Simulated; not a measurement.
Computed with an electronic-structure code, DFT PBE, scalar-relativistic, plane waves, PAW. All cells share a 420 eV cutoff and Γ-centred k meshes spaced at most about 0.3 Å⁻¹ (2π included). No spin polarisation.

Each guess is relaxed in cell and atoms at zero pressure, on a coarse mesh first where it starts far from rest and then on a converged one. The steps can't lower the symmetry of the start, but it can rise. Energies are static (0 K, no zero-point motion).

Two unrelaxed guesses for BeZn3Se4:

A.

```
Be Zn Se
1.0
     3.87242    0.00000    0.00000
     0.00000    3.87242    0.00000
     0.00000    0.00000   10.95287
Be Zn Se
1 3 4
Direct
  0.00000 0.00000 0.50000
  0.00000 0.00000 0.00000
  0.50000 0.50000 0.25000
  0.50000 0.50000 0.75000
  0.50000 0.00000 0.12500
  0.00000 0.50000 0.37500
  0.50000 0.00000 0.62500
  0.00000 0.50000 0.87500
```

B.

```
Be Zn Se
1.0
     3.87242    0.00000    0.00000
     0.00000    7.74485    0.00000
     0.00000    0.00000    5.47644
Be Zn Se
1 3 4
Direct
  0.50000 0.00000 0.50000
  0.00000 0.75000 0.00000
  0.00000 0.25000 0.00000
  0.50000 0.50000 0.50000
  0.50000 0.75000 0.75000
  0.00000 0.00000 0.25000
  0.50000 0.25000 0.75000
  0.00000 0.50000 0.25000
```

Problem. Do they relax into the same structure? If not, which is lower?

Solution. No. B ends lower, by 6 meV/atom. A: P-4m2 at 20.5 Å³/atom → P-4m2 at 21.9 Å³/atom; B: Pmm2 at 20.5 Å³/atom → Pmm2 at 21.9 Å³/atom. Counting Se atoms around Be and Zn (those within 1.25 times the shortest such distance or 1.15 times the sum of covalent radii), the end of A and the end of B both have Be 4, Zn 4. End of A. Conventional cell: a = 3.941 Å, c = 11.283 Å. Be is surrounded by 4 Se at 2.31 Å; Zn on a site of symmetry -4m2 has 4 Se at 2.46 Å; Se on its first site has 4 Zn at 2.46 Å; 2 more sites not described. End of B. Conventional cell: a = 3.945 Å, b = 7.905 Å, c = 5.609 Å. Be has 4 Se at 2.25–2.32 Å; around Zn on a site of symmetry m lie 4 Se at 2.46–2.47 Å; Se on a site of symmetry m is surrounded by 1 Be at 2.25 Å and 3 Zn at 2.47–2.49 Å; 3 more sites not described.

Ends held by symmetry can be saddle points. Neither end is the lowest form computed: that has Be and Zn ordered on zinc blende sites, space group I-42m (No. 121) and lies 7 meV/atom below the better end. Some candidate types were left out of the draw beforehand, so a known form may be missing.
